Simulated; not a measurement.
Computed with DFT PBE+D3(BJ), scalar-relativistic, plane waves, PAW. All cells share a 420 eV cutoff and Γ-centred k meshes spaced at most about 0.3 Å⁻¹ (about 0.25 or finer for metals, 2π included). No spin polarisation in the final relaxations.

These are static total energies at zero pressure.

Two relaxed structures of BC:

1.

```cif
data_structure
_symmetry_space_group_name_H-M 'P-6m2'
_symmetry_Int_Tables_number 187
_cell_length_a 2.7140
_cell_length_b 2.7140
_cell_length_c 2.3816
_cell_angle_alpha 90.000
_cell_angle_beta 90.000
_cell_angle_gamma 120.000
_cell_volume 15.19
loop_
_atom_site_label
_atom_site_type_symbol
_atom_site_symmetry_multiplicity
_atom_site_Wyckoff_symbol
_atom_site_fract_x
_atom_site_fract_y
_atom_site_fract_z
_atom_site_occupancy
B1 B 1 e 0.66667 0.33333 0.00000 1
C1 C 1 a 0.00000 0.00000 0.00000 1
```

2.

```cif
data_structure
_symmetry_space_group_name_H-M 'P6_3/mmc'
_symmetry_Int_Tables_number 194
_cell_length_a 2.7065
_cell_length_b 2.7065
_cell_length_c 4.9152
_cell_angle_alpha 90.000
_cell_angle_beta 90.000
_cell_angle_gamma 120.000
_cell_volume 31.18
loop_
_atom_site_label
_atom_site_type_symbol
_atom_site_symmetry_multiplicity
_atom_site_Wyckoff_symbol
_atom_site_fract_x
_atom_site_fract_y
_atom_site_fract_z
_atom_site_occupancy
B1 B 2 b 0.00000 0.00000 0.75000 1
C1 C 2 d 0.33333 0.66667 0.75000 1
```

Problem. Which is lower in energy, and by how much?

Solution. Cell 1 is lower, by 146 meV/atom. Cell 1 has space group P-6m2 (No. 187), 7.6 Å³/atom and no gap on its mesh; cell 2 has space group P6_3/mmc (No. 194), 7.8 Å³/atom and no gap. Counting C atoms around B (those within 1.25 times the shortest such distance or 1.15 times the sum of covalent radii, 1.27 where that leaves under three), cell 1 and cell 2 both have B 3. Even the lower one lies +0.45 eV/atom against the reference forms of the elements (uncorrected), so neither is stable at this level. Both come from invented guesses. A third cell relaxed alike, in C2/m, lies 145 meV/atom below the lower of the two; the P6_3/mmc cell fell into it when its atoms were moved at random.

In P-6m2 an odd number of electrons in the primitive cell allows no gap without spin; a larger cell or a magnetic state could open one. Cells relaxed within their symmetry can be saddle points.

Timing: 3 of the runs behind this (PBE+D3(BJ) cell relaxation; inputs of 2 to 4 atoms) took 91 s to 6.4 min of wall time each, on one thread of Intel Xeon at 2.5 GHz (Skylake/Cascade Lake). Launch command: `dft run input.yaml --threads 1 --pin off --max-ram 2560MiB --backend cpu --events-out ev --progress --plain --runs-dir out`. The hosts were shared, and the program was a development build.
